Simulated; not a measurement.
Input file of a DFT run on LuH3 with the program:

```yaml
crystal:
  lattice:
    - [0.0, 2.4689880701, 2.4689880701]
    - [2.4689880701, 0.0, 2.4689880701]
    - [2.4689880701, 2.4689880701, 0.0]
  atoms:
    - { symbol: Lu, position: [0.0, 0.0, 0.0] }
    - { symbol: H, position: [0.5, 0.5, 0.5] }
    - { symbol: H, position: [0.25, 0.25, 0.25] }
    - { symbol: H, position: [0.75, 0.75, 0.75] }
basis:
  ecutwfc: 420
  ecutrho_ratio: 4
kpoints:
  mp_grid: { grid: [10, 10, 10] }
  band_path:
    path:
      - [[0.0, 0.0, 0.0], [0.5, 0.0, 0.5], [0.625, 0.25, 0.625]]
      - [[0.375, 0.375, 0.75], [0.0, 0.0, 0.0], [0.5, 0.5, 0.5], [0.5, 0.25, 0.75], [0.5, 0.0, 0.5]]
    npoints: 14
hamiltonian:
  xc: pbesol
scf:
  occupations: { method: gaussian, width: 0.05 }
  n_extra_bands: 14
output:
  forces: true
  stress: true
  eigenvalues: true
  populations: true
  hubbard: { sites: [{ species: Lu, l: f }] }
  dos: { projected: true, de: 0.02, nscf_kmesh: { grid: [15, 15, 15] } }
  bader: false
```

Launched as:
```sh
dft run input.yaml --threads 4 --pin off --max-ram 4096MiB --backend cpu --events-out ev --progress --plain --runs-dir out
```

This is a trial structure made by placing the elements on a prototype's sites, so it needn't be the stable form.

Question: Predict the main results.

Answer: Pressure 0.0 GPa, gap on the mesh zero (metallic) (PBEsol, scalar-relativistic).

Output, machine lines left out:

```
Lu: projections on atomic orbitals take those of the free atom [Kr 4d10] 4f14 5s2 5p6 5d1 6s2, of charge +0.00 (hamiltonian.pseudopotentials.projection_atoms); the dataset's partial waves leave at most 5.1e-5 of an orbital's norm unspanned inside its sphere
scf.n_extra_bands = 14 over 14 filled bands (N_el = 28.0): the run solves 28 bands
Pseudopotentials: kind: paw
Pseudopotential: Lu, paw, valence charge 25, recommended cutoff 420 eV (normal), Lu.paw
Pseudopotential: H, paw, valence charge 1, recommended cutoff 420 eV (normal), H.paw
Crystal: 4 atoms, lattice volume = 30.101 Å³
Basis set: ecut = 420 eV, 609 PW (Γ), exchange–correlation on 48×48×48 points (8 copies of the dense FFT grid, shifted against one another)
Bands: 28, of which v1, the nominal top of the filled ones, is band 14 counted from 1 (13 counted from 0)
Symmetry: 48 space group operations
Space group: Fm-3m (ITA 225), of the structure as read, at distance tolerance 3.1e-5 Å
k-points: 47 of 1000
Initial density: superposition of atomic densities (neutral atoms: chi_scale 0, normalization atom), corrected by the library's trained network
Initial wavefunctions: pseudopotential atomic-orbital guess
Functional: x = pbesol(κ = 0.804, μ = 0.12346), c = pbesol(β = 0.046)
```

```
SCF iter   1: F=—  HF=-14660.672391 eV  |F-HF|=—  |Δ(HF+E_count)|=         —  Δρ=1.05e-2  dr2=2.55e-2  ethr=1.77e-3  ⟨swp⟩=5.9  Hψ=7539  notcnv=0  defer=69
SCF iter   2: F=—  HF=-14660.662432 eV  |F-HF|=—  |Δ(HF+E_count)|=   9.96e-3  Δρ=2.62e-3  dr2=1.13e-3  ethr=9.10e-5  ⟨swp⟩=2.6  Hψ=2792  notcnv=0  defer=312
SCF iter   3: F=—  HF=-14660.662265 eV  |F-HF|=—  |Δ(HF+E_count)|=   1.66e-4  Δρ=8.00e-4  dr2=8.33e-5  ethr=4.05e-6  ⟨swp⟩=2.3  Hψ=1665  notcnv=0  defer=312
SCF iter   4: F=—  HF=-14660.662273 eV  |F-HF|=—  |Δ(HF+E_count)|=   8.34e-6  Δρ=3.72e-4  dr2=3.02e-5  ethr=2.97e-7  ⟨swp⟩=3.2  Hψ=2184  notcnv=0  defer=312
SCF iter   5: F=—  HF=-14660.662236 eV  |F-HF|=—  |Δ(HF+E_count)|=   3.71e-5  Δρ=9.15e-5  dr2=1.21e-6  ethr=1.08e-7  ⟨swp⟩=3.1  Hψ=1887  notcnv=0  defer=312
SCF iter   6: F=-14660.662236 eV  HF=-14660.662236 eV  |F-HF|=3.90e-8  |Δ(HF+E_count)|=   2.46e-8  Δρ=1.87e-5  dr2=6.97e-8  ethr=3.57e-10  ⟨swp⟩=11.7  Hψ=10005  notcnv=0
```

```
SCF 1 converged in 6 iterations: F = -14660.662236 eV  dr2 = 6.97e-8
NSCF: frozen V_eff on 86 k-points
NSCF: frozen V_eff on 120 k-points
SCF converged after 6 iterations
Free energy (F): -14660.662236 eV
E sigma→0 (E₀):  -14660.661941 eV
Entropy (-TS):   -0.000591 eV (-0.148 meV/atom)
Fermi energy:    15.777014 eV
--- Per-component energies (eV) ---
  E_band       = 40.123033
  E_kinetic    = 464.570727
  E_local      = -6551.018484  (includes V_loc(G=0)·N_el)
  E_nonlocal   = 584.138602
  E_hartree    = 2745.077076
  E_xc         = -246.252686
  E_vxc        = -296.414415  (∫ρ·V_xc dr)
  E_paw        = -7255.982513  (= ΣΔE_a)
  E_vpaw       = 348.697774  (= ΣTr[D̂ρ^β])
  E_aug_tail   = -0.003419  (compensation charges beyond the density's cutoff)
  E_ewald      = -4402.383116
  E_core_change = 1.192168  (= ΣΔE_core)
  E_smearing   = -0.000591  (= −TS)
--- Forces (eV/Å), atoms counted from 1 ---
  atom   1  Lu     0.00000000     0.00000000     0.00000000
  atom   2  H      0.00000000     0.00000000     0.00000000
  atom   3  H      0.00000000     0.00000000     0.00000000
  atom   4  H      0.00000000     0.00000000     0.00000000
--- Stress (GPa, compression-positive) ---
       -0.041095       0.000000       0.000000
        0.000000      -0.041095       0.000000
        0.000000       0.000000      -0.041095
  P = ⅓ Tr σ = -0.0411 GPa (-0.411 kbar)
--- Band table (eV; the first three rows and the last of 47) ---
  k-point 0: bands = ["-41.3999", "-11.9173", "-11.9173", "-11.9173", "3.8489", "9.4325", "9.7805", "9.7805", "9.7805", "9.8731", "9.8731", "9.8731", "14.2643", "15.8530", "15.8530", "15.8530", "17.0604", "18.7865", "18.7865", "25.6052", "25.6052", "25.6052", "34.1879", "35.6893", "35.6893", "35.6893", "36.8357", "36.8357"]
  k-point 1: bands = ["-41.3971", "-11.9753", "-11.9239", "-11.9239", "4.1056", "9.4265", "9.7698", "9.7857", "9.7857", "9.8638", "9.8638", "9.8734", "13.1730", "15.9832", "15.9832", "16.5742", "17.3635", "18.5644", "18.5644", "26.2510", "26.2510", "26.2950", "31.6610", "34.2153", "34.2153", "35.3597", "37.5499", "37.5499"]
  k-point 2: bands = ["-41.3897", "-12.1231", "-11.9409", "-11.9409", "4.8225", "9.4073", "9.7405", "9.7986", "9.7986", "9.8426", "9.8426", "9.8741", "11.8428", "15.7927", "16.1769", "16.1769", "18.3540", "18.3540", "19.6430", "26.4722", "27.8619", "27.8619", "30.1205", "31.7966", "31.7966", "35.2905", "38.1243", "38.1243"]
  k-point 46: bands = ["-41.3608", "-12.3375", "-12.2274", "-12.1106", "9.2136", "9.2591", "9.3856", "9.7810", "9.7949", "9.7969", "9.8360", "9.9475", "9.9938", "10.2412", "16.1299", "20.9270", "21.0578", "21.1245", "21.3508", "22.5667", "26.5175", "27.2761", "27.5763", "34.6016", "35.2558", "35.4460", "36.5943", "40.0209"]
--- Löwdin populations: 4 sites ---
  site symbol       q [e]
     0     Lu     24.6966
     1      H      1.0614
     2      H      1.1077
     3      H      1.1077
--- Occupation matrices: 1 shell (Löwdin-built; ε = 2.00e-2, provisional) ---
  Lu0 f_4F -      Tr n = 6.9924  λ = 0.999 0.999 0.999 0.999 0.999 0.999 0.999
```

Absolute energies hang on the potentials; compare differences alone.

Scalar-relativistic only: spin–orbit splittings of the heavy atoms' levels are missing.

The PBEsol single point behind this (4 atoms in its input) needed 2.5 s on 4 threads (processor not recorded). The program was a development build.
